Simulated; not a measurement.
A crystal relaxed with r2SCAN has space group P-43m (No. 215) and a = 4.871 Å.

```json
{"atom": "Xx", "site": "1a", "x": "0.0000", "y": "0.0000", "z": "0.0000"}
{"atom": "N", "site": "4e", "x": "0.2343", "y": "0.2343", "z": "0.2343"}
{"atom": "In", "site": "3c", "x": "0.5000", "y": "0.5000", "z": "0.0000"}
```

The r2SCAN gap is direct at Γ: 0.28 eV. HSE06 gives a direct gap of 0.95 eV at Γ. PBE gives a gap of zero: filled and empty bands touch at Γ. Meshes: r2SCAN 6×6×6, HSE06 4×4×4, PBE 6×6×6.

Question: Which element is Xx?
A. B
B. Ga
C. Al
D. Tl

Answer: B. Xx is Ga: In₃GaN₄ as one 8-atom ordering (P-43m) on the zincblende lattice. Ga is surrounded by 4 N at 1.98 Å; N is surrounded by 1 Ga at 1.98 Å and 3 In at 2.16 Å; In is surrounded by 4 N at 2.16 Å.

The calculation is spin-unpolarised, and the structure need not be a phase that has been made.

No spin-orbit coupling is included; it can move band edges with weight on the heavy atoms by tenths of an eV.

The meshes of the hybrids are coarse, so their gaps aren't converged to the digits shown.

Timing: 5 timed runs behind this (inputs of 8 atoms) took 8.9 to 44 s of wall time each (median 29 s), on 2 threads of AMD EPYC 7R13 (Zen 3), plus one NVIDIA H100 GPU for one of the runs. The hosts were shared, and the program was a development build.
